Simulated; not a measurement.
Theory: DFT PBE, scalar-relativistic, plane waves, PAW. Settings: cutoff 420 eV, Γ-centred meshes spaced at most about 0.3 Å⁻¹, and about 0.25 Å⁻¹ or finer for metals (2π included), Gaussian smearing. No spin polarisation.

Each guess is relaxed in cell and atoms at zero pressure, on a coarse mesh first where it starts far from rest and then on a converged one. The steps can't lower the symmetry of the start, but it can rise. Energies are static (0 K, no zero-point motion).

Two unrelaxed guesses for Ge3Te2O:

A.

```cif
data_structure
_symmetry_space_group_name_H-M 'P6/mmm'
_symmetry_Int_Tables_number 191
_cell_length_a 6.5337
_cell_length_b 6.5337
_cell_length_c 3.6036
_cell_angle_alpha 90.000
_cell_angle_beta 90.000
_cell_angle_gamma 120.000
_cell_volume 133.22
loop_
_atom_site_label
_atom_site_type_symbol
_atom_site_symmetry_multiplicity
_atom_site_Wyckoff_symbol
_atom_site_fract_x
_atom_site_fract_y
_atom_site_fract_z
_atom_site_occupancy
Ge1 Ge 3 g 0.50000 0.00000 0.50000 1
Te1 Te 2 c 0.33333 0.66667 0.00000 1
O1 O 1 a 0.00000 0.00000 0.00000 1
```

B.

```cif
data_structure
_symmetry_space_group_name_H-M 'P-4m2'
_symmetry_Int_Tables_number 115
_cell_length_a 3.9334
_cell_length_b 3.9334
_cell_length_c 8.6775
_cell_angle_alpha 90.000
_cell_angle_beta 90.000
_cell_angle_gamma 90.000
_cell_volume 134.26
loop_
_atom_site_label
_atom_site_type_symbol
_atom_site_symmetry_multiplicity
_atom_site_Wyckoff_symbol
_atom_site_fract_x
_atom_site_fract_y
_atom_site_fract_z
_atom_site_occupancy
Ge1 Ge 2 g 0.50000 0.00000 0.38377 1
Ge2 Ge 1 a 0.00000 0.00000 0.00000 1
Te1 Te 2 g 0.50000 0.00000 0.73919 1
O1 O 1 b 0.50000 0.50000 0.00000 1
```

**Question.** Do they relax into the same structure? If not, which is lower?

**Answer.** No. B ends lower, by 0.47 eV/atom. A: P6/mmm at 22.2 Å³/atom → P6/mmm at 22.8 Å³/atom; B: P-4m2 at 22.4 Å³/atom → P-4m2 at 21.6 Å³/atom. Counting Ge or Te atoms around O (for each partner element, those within 1.25 times its shortest distance or 1.15 times the sum of covalent radii, where it is the nearest in units of that sum or under 1.3; the shortest distance is added where it exceeds 1.18 times the sum of covalent radii), the end of A has O 6 from 3.0 Å and the end of B has O 4 from 2.3 Å. The end of A holds Ge–Ge nets (shortest 2.60 Å) and Te–Te nets (shortest 3.00 Å); in the end of B the shortest Ge–Ge distance is 2.89 Å, near bonding range too and the shortest Te–Te distance is 3.30 Å, near bonding range too. End of A. Conventional cell: a = 5.191 Å, c = 5.853 Å. Ge is surrounded by 4 Ge at 2.60 Å and 4 Te at 3.29 Å; Te is surrounded by 3 Te at 3.00 Å, 3 O at 3.00 Å and 6 Ge at 3.29 Å; O is surrounded by 6 Te at 3.00 Å (long against the sum of covalent radii). End of B. Conventional cell: a = 3.297 Å, c = 11.904 Å. Ge on a site of symmetry 2mm is surrounded by 4 Ge at 2.89 Å, 4 Te at 3.04 Å, 4 Ge at 3.30 Å and 1 Te at 3.66 Å; Te is surrounded by 4 Ge at 3.04 Å, 4 Te at 3.30 Å, 2 O at 3.55 Å and 3 Ge at 3.55–3.66 Å; around O lie 4 Ge at 2.33 Å, 4 O at 3.30 Å and 4 Te at 3.55 Å; 1 more site not described.

Ends held by symmetry can be saddle points. Neither end is the lowest form computed: that has space group P4/nmm (No. 129) and lies 0.35 eV/atom below the better end. Even the lowest of the cells shown lies +0.06 eV/atom against the elements. Weakly bound directions are ill-defined at this level, which has no dispersion term (P6/mmm, P-4m2), and this can change margins and order among such cells. These runs have no spin–orbit coupling, which can matter for Te. Some types were kept out of the candidates beforehand, so the set may lack a known form.
